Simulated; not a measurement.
The numbers come from plane-wave PAW DFT: r2SCAN, no spin polarisation, 500 eV, 5×5×5 Γ-centred k points, fermi-dirac occupations (width 0.1 eV). Nothing was relaxed.

Computed maps in the lattice plane spanned by b (left to right, 8.06 Å, 24 points from zero) and c (bottom to top, 8.06 Å, 24 points from zero), 60° apart, at height 0.761 along a. The fields are smooth PAW ones with compensation charges, not the true ones near nuclei.

Valence density. Digits on a logarithmic scale: 0 up to 0.03 e/Å³, each further digit a factor of 1.6, 9 from 1.3 e/Å³ up:
```
345555432111000110001112
346776543100012443200001
356888764210014677631001
357899986420015899974101
246899998641014899997300
135799999753103799999620
024689999763101489999730
002468999764200158999741
001246777754200014788641
000123556543200001345420
000011234332110000011110
122221111211112221100000
234443210000123443310001
345665431000134566542101
356777653100235777764211
357899875310146799986432
356899997531135799998643
346899998642125799999754
345799999753113689999865
444679999764212468999875
444467888764201246788875
444445667654200124567665
444444455543200002345544
344443333332100000123333
```

ELF. Ten even steps from '0' (0.01) to '9' (0.88):
```
136665310011000000001100
267777752000001454000000
477666677300005899830001
687643568850006999995001
688631147884005998999300
289751826897102898599800
069875225798400699889940
017987656798600079999950
001688777888510006899840
000037888886200000256510
010001367752000100000000
156410002210002564100000
588875100000026888740001
689998741000158899985001
588877886100278877888300
377766778610278765678720
167632367840068752246751
147632437871038762815673
126752226785017875113675
314765336797103887534676
312477667898400698766676
321246777898600179987776
212112467888510016888763
123331113565100000266421
```

Problem. The cell is K2ReI6. Which atoms lie within 0.2 Å of this plane, and where (fractions of b and c)?

Solution. I at (0.24, 0.24), I at (0.24, 0.76), I at (0.76, 0.24), K at (0.75, 0.75). The whole cell:
```
Re I K
1.0
     0.00000    5.69797    5.69797
     5.69797    0.00000    5.69797
     5.69797    5.69797    0.00000
Re I K
1 6 2
Direct
  0.00000 0.00000 0.00000
  0.76100 0.23900 0.23900
  0.23900 0.76100 0.23900
  0.23900 0.76100 0.76100
  0.76100 0.23900 0.76100
  0.23900 0.23900 0.76100
  0.76100 0.76100 0.23900
  0.25000 0.25000 0.25000
  0.75000 0.75000 0.75000
```

Origin: a known structure type with other elements, at an estimated volume, so it need not be a known compound. Caveats: many states at the Fermi level without spin polarisation, so a magnetic state may lie lower.

Cost: the run behind this (9 atoms in its input) took 3 min of wall time on one thread (processor not recorded). The program was a development build.
